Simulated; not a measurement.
Level of theory: DFT PBE, scalar-relativistic, plane waves, PAW. Cutoff 420 eV, Γ-centred meshes of about 0.25 Å⁻¹ or finer for metals and 0.3 Å⁻¹ for insulators (2π included), Gaussian smearing. No spin polarisation.

All energies are static (0 K, no zero-point motion).

Compare these two cells of Zr2Si4GePd, each relaxed at this level.

A. Space group P4/mmm (No. 123), tetragonal, a = 3.881 Å, c = 8.815 Å. Around Zr on its first site lie 4 Ge at 2.74 Å and 8 Si at 3.01 Å; around Zr on its second site lie 4 Pd at 2.74 Å and 8 Si at 2.87 Å; Si has 4 Si at 2.74 Å, 2 Pd at 2.87 Å, 4 Zr at 2.87–3.01 Å and 2 Ge at 3.01 Å; Ge is surrounded by 4 Zr at 2.74 Å and 8 Si at 3.01 Å; Pd has 4 Zr at 2.74 Å and 8 Si at 2.87 Å.

B. Space group P4/mmm (No. 123), tetragonal, a = 4.887 Å, c = 5.615 Å. Around Zr on its first site lie 2 Ge at 2.81 Å, 8 Si at 2.91 Å and 4 Zr at 3.46 Å; Zr on its second site is surrounded by 2 Pd at 2.81 Å, 8 Si at 2.91 Å and 4 Zr at 3.46 Å; around Si lie 1 Si at 2.46 Å, 2 Ge at 2.73 Å, 2 Pd at 2.73 Å and 4 Zr at 2.91 Å; Ge has 8 Si at 2.73 Å, 2 Zr at 2.81 Å and 4 Pd at 3.46 Å; Pd is surrounded by 8 Si at 2.73 Å, 2 Zr at 2.81 Å and 4 Ge at 3.46 Å.

**Question.** Which is lower in energy, and by how much?

**Answer.** A is lower, by 37 meV/atom. A has space group P4/mmm (No. 123), 16.6 Å³/atom and no gap on its mesh; B has space group P4/mmm (No. 123), 16.8 Å³/atom and no gap. Counting Pd, Si or Zr atoms around Ge (for each partner element, those within 1.25 times its shortest distance or 1.15 times the sum of covalent radii, where it is the nearest in units of that sum or under 1.3; a plus sign parts groups by distance over the sum of covalent radii), A has Ge 4 and B has Ge 2+8. B holds Si–Si pairs (shortest 2.46 Å); in A the shortest Si–Si distance is 2.74 Å, near bonding range too. Both come from trial cells of a structure search, whose lowest cell (P2_1/m, 18.3 Å³/atom) lies 157 meV/atom below the lower of the two.

Trial moments fell under 0.15 μB along the way in P4/mmm; another start might hold them. Cells relaxed within their symmetry can be saddle points. Some types were kept out of the candidates beforehand, so the set may lack a known form.

Wall time of the runs, where recorded: PBE single point (2 runs, 8 atoms), 13 to 19 s each; PBE cell relaxation (3 runs, 8 to 16 atoms), 49 s to 6.4 min each. They ran on one thread of Intel Xeon Platinum 8488C (Sapphire Rapids). Launch command: `dft run input.yaml --threads 1 --pin off --max-ram 2560MiB --backend cpu --events-out ev --progress --plain --runs-dir out`. Each time covers all that its run computed. The hosts were shared, and the program was a development build.
